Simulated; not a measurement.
# Cd₃TeO₂: competing structures

These are results of an electronic-structure code, DFT PBE, scalar-relativistic, plane waves, PAW, not measurements. All cells share a 420 eV cutoff and Γ-centred k meshes spaced at most about 0.3 Å⁻¹ (about 0.25 or finer for metals, 2π included). No spin polarisation.

The zero of energy is the elements' standard structures at the same level (O₂ as a molecule); no fitted shifts are applied.

These are static total energies at zero pressure. Larger cells and other orderings weren't all tried, so the list isn't exhaustive. Spin–orbit coupling, which can matter for Te, is left out. Kohn–Sham gaps at this level usually fall short of measured ones. The missing spin–orbit coupling can work the other way here. The reference form of Te is held partly by dispersion forces, which this level lacks.

Invented guesses were relaxed alike, and ends that match in structure were merged. ΔE counts from the first row. Coordination counts O or Te atoms around Cd (for each partner element, those within 1.25 times its shortest distance or 1.15 times the sum of covalent radii, where it is the nearest in units of that sum or under 1.3; a plus sign parts groups by distance over the sum of covalent radii; a slash parts the counts of unlike sites). The ends were matched against large subsets of the Crystallography Open Database and the Materials Project, so a missing match doesn't prove that a structure is unreported.

```csv
#,reached from,type and space group,atoms,Å³/atom,coordination,ΔE (meV/atom),gap on mesh (eV),in databases
1,PrB2Ru3 type (P6/mmm),P6/mmm (No. 191),6,18.4,Cd 8,0,0.00,no match
2,Lu2AlCo3 type (R-3m),R-3m (No. 166),6,30.9,Cd 4,41,0.46,no match
3,TlAg3Te2 type (Cmmm),Cmmm (No. 65),6,21.0,Cd 2/8,491,0.00,no match
4,random cell,Pn-3m (No. 224),12,19.2,Cd 2+4,577,0.00,no match
```

The lowest: Space group P6/mmm (No. 191), hexagonal, a = 6.366 Å, c = 3.142 Å. Cd has 4 O at 2.42 Å, 6 Cd at 3.14–3.18 Å and 4 Te at 3.55 Å; around Te lie 2 Te at 3.14 Å and 12 Cd at 3.55 Å; around O lie 6 Cd at 2.42 Å. Its energy over the elements is −0.49 eV/atom. It lies below the elements, which doesn't yet make it stable against other compounds or structures. An observed structure of this formula, if there is one, may be missing.

```yaml
crystal:
  lattice:
    - [6.36570, 0.00000, 0.00000]
    - [-3.18285, 5.51286, 0.00000]
    - [0.00000, 0.00000, 3.14231]
  atoms:
    - { symbol: Cd, position: [0.00000, 0.50000, 0.50000] }
    - { symbol: Cd, position: [0.50000, 0.00000, 0.50000] }
    - { symbol: Cd, position: [0.50000, 0.50000, 0.50000] }
    - { symbol: Te, position: [0.00000, 0.00000, 0.00000] }
    - { symbol: O, position: [0.66667, 0.33333, 0.00000] }
    - { symbol: O, position: [0.33333, 0.66667, 0.00000] }
```

The second: Space group R-3m (No. 166), trigonal, a = 6.663 Å, c = 14.484 Å. Cd has 2 O at 2.14 Å and 2 Te at 3.09 Å; around Te lie 6 Cd at 3.09 Å and 2 O at 3.35 Å; O is surrounded by 3 Cd at 2.14 Å and 1 Te at 3.35 Å. Counting O or Te atoms around Cd, the first has Cd 8 and the second has Cd 4. Cells relaxed within their symmetry can be saddle points. Some types were kept out of the candidates beforehand, so the set may lack a known form.
